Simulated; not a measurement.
# Relaxing CuH3

Computed with DFT PBE, scalar-relativistic, plane waves, PAW. Cutoff 420 eV, Γ-centred k mesh, Gaussian smearing, no spin polarisation in the final step.

The start puts CuH3 on the BiF3 (D0_3) structure type (Fm-3m, No. 225), with Cu in place of Bi, H in place of F, at a guessed volume.

```xyz
4
Lattice="0.0000 2.6061 2.6061 2.6061 0.0000 2.6061 2.6061 2.6061 0.0000" Properties=species:S:1:pos:R:3 pbc="T T T"
Cu    0.0000    0.0000    0.0000
H     2.6061    2.6061    2.6061
H     1.3031    1.3031    1.3031
H     3.9092    3.9092    3.9092
```

Cell and atoms relax at zero pressure; the relaxation can't lower the symmetry of the start. After a coarse first stage the cell is made exact in the group found at 0.06 Å.

Formation energies are uncorrected and refer to the elements' standard structures at the same level (H₂ as a molecule).

Task: Which crystal results?

Result: It keeps Fm-3m (No. 225). The result has the BiF3 (D0_3) structure. Conventional cell: a = 4.490 Å. Cu has 8 H at 1.94 Å and 6 H at 2.24 Å; around H on Wyckoff site b (1 atom of the primitive cell) lie 8 H at 1.94 Å and 6 Cu at 2.24 Å; H on Wyckoff site c (2 atoms of the primitive cell) is coordinated by 4 Cu at 1.94 Å, 4 H at 1.94 Å and 6 H at 2.24 Å.

```
Cu H
1.0
     0.00000    2.24486    2.24486
     2.24486    0.00000    2.24486
     2.24486    2.24486    0.00000
Cu H
1 3
Direct
  0.00000 0.00000 0.00000
  0.50000 0.50000 0.50000
  0.25000 0.25000 0.25000
  0.75000 0.75000 0.75000
```

Task: What are its volume, energy, density and gap?

Result: The volume per atom is 5.66 Å³, the density is 4.89 g/cm³ and the energy over the elements is 0.92 eV/atom. The gap on the 18×18×18 mesh is 0 eV (a metal).

The final run used a 18×18×18 mesh on its 4-atom cell and 0.10 eV smearing. For metals, differences of a few meV/atom aren't resolved. A structure relaxed within its symmetry needn't be a true minimum. The steps took about 21 core-seconds in all.

Cost: 3 runs of about 0.34 core-minutes in all, on Intel Xeon 6975P-C (Granite Rapids) (shared hosts).